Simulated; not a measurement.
Theory: DFT PBE, scalar-relativistic, plane waves, PAW. All cells share a 420 eV cutoff and Γ-centred k meshes spaced at most about 0.3 Å⁻¹ (about 0.25 or finer for metals, 2π included). No spin polarisation.

Each guess is relaxed in cell and atoms at zero pressure, on a coarse mesh first where it starts far from rest and then on a converged one. The steps can't lower the symmetry of the start, but it can rise. Energies are static (0 K, no zero-point motion).

Two unrelaxed guesses for Cd3Te:

A.

```
CELL_PARAMETERS angstrom
-3.00417 3.00417 3.00417
3.00417 -3.00417 3.00417
3.00417 3.00417 -3.00417
ATOMIC_POSITIONS crystal
Cd 0.00000 0.50000 0.50000
Cd 0.50000 0.00000 0.50000
Cd 0.50000 0.50000 0.00000
Te 0.00000 0.00000 0.00000
```

B.

```
CELL_PARAMETERS angstrom
5.85366 0.00000 0.00000
0.00000 5.85366 0.00000
0.00000 0.00000 5.85366
ATOMIC_POSITIONS crystal
Cd 0.00000 0.50000 0.25000
Cd 0.00000 0.50000 0.75000
Cd 0.25000 0.00000 0.50000
Cd 0.75000 0.00000 0.50000
Cd 0.50000 0.75000 0.00000
Cd 0.50000 0.25000 0.00000
Te 0.00000 0.00000 0.00000
Te 0.50000 0.50000 0.50000
```

Question: Do they relax into the same structure? If not, which is lower?

Answer: No. A ends lower, by 57 meV/atom. A: Im-3m at 27.1 Å³/atom → Im-3m at 29.0 Å³/atom; B: Pm-3n at 25.1 Å³/atom → Pm-3n (A15 type) at 27.0 Å³/atom. Counting Cd atoms around Te (those within 1.25 times the shortest such distance or 1.15 times the sum of covalent radii, 1.27 where that leaves under three; the shortest distance is added where it exceeds 1.18 times the sum of covalent radii), the end of A has Te 6 and the end of B has Te 12 from 3.4 Å. End of A. Conventional cell: a = 6.148 Å. Around Cd lie 2 Te at 3.07 Å and 4 Cd at 3.07 Å; Te has 6 Cd at 3.07 Å. End of B. Conventional cell: a = 5.999 Å. Around Cd lie 2 Cd at 3.00 Å, 4 Te at 3.35 Å and 8 Cd at 3.67 Å; Te has 12 Cd at 3.35 Å.

Ends held by symmetry can be saddle points. Neither end is the lowest form computed: that has space group R-3c (No. 167) and lies 79 meV/atom below the better end. Even the lowest of the cells shown lies +0.05 eV/atom against the elements. These runs have no spin–orbit coupling, which can matter for Te. Some candidate types were left out of the draw beforehand, so a known form may be missing.
